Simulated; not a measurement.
The calculation used an electronic-structure code, DFT PBE, scalar-relativistic, plane waves, PAW. Settings: cutoff 420 eV, Γ-centred meshes spaced at most about 0.3 Å⁻¹, and about 0.25 Å⁻¹ or finer for metals (2π included), Gaussian smearing. No spin polarisation.

Temperature and zero-point effects are left out.

Question: Order these relaxed structures of Hf2SnS2 by energy, lowest first, with the energy over the lowest of them.
A.

```cif
data_structure
_symmetry_space_group_name_H-M 'I4/mmm'
_symmetry_Int_Tables_number 139
_cell_length_a 4.1583
_cell_length_b 4.1583
_cell_length_c 12.4619
_cell_angle_alpha 90.000
_cell_angle_beta 90.000
_cell_angle_gamma 90.000
_cell_volume 215.48
loop_
_atom_site_label
_atom_site_type_symbol
_atom_site_symmetry_multiplicity
_atom_site_Wyckoff_symbol
_atom_site_fract_x
_atom_site_fract_y
_atom_site_fract_z
_atom_site_occupancy
Hf1 Hf 4 e 0.50000 0.50000 0.13095 1
Sn1 Sn 2 a 0.00000 0.00000 0.00000 1
S1 S 4 d 0.00000 0.50000 0.25000 1
```

B.

```cif
data_structure
_symmetry_space_group_name_H-M 'P-3m1'
_symmetry_Int_Tables_number 164
_cell_length_a 4.1271
_cell_length_b 4.1271
_cell_length_c 7.4296
_cell_angle_alpha 90.000
_cell_angle_beta 90.000
_cell_angle_gamma 120.000
_cell_volume 109.60
loop_
_atom_site_label
_atom_site_type_symbol
_atom_site_symmetry_multiplicity
_atom_site_Wyckoff_symbol
_atom_site_fract_x
_atom_site_fract_y
_atom_site_fract_z
_atom_site_occupancy
Hf1 Hf 2 d 0.33333 0.66667 0.74907 1
Sn1 Sn 1 a 0.00000 0.00000 0.00000 1
S1 S 2 d 0.33333 0.66667 0.37789 1
```

Answer: B (0 meV/atom), A (111 meV/atom). Forms: B P-3m1; A I4/mmm. Counting S atoms around Hf and Sn (those within 1.25 times the shortest such distance or 1.15 times the sum of covalent radii; the shortest distance is added where it is long for a bond): B has Hf 4, Sn 6 from 3.7 Å; A has Hf 4, Sn 8 from 3.7 Å. Both come from invented guesses.

These runs have no spin–orbit coupling, which can matter for Hf. Cells relaxed within their symmetry can be saddle points. Some structure types and database cells were kept out of the candidates from the start, so a known form may be missing.
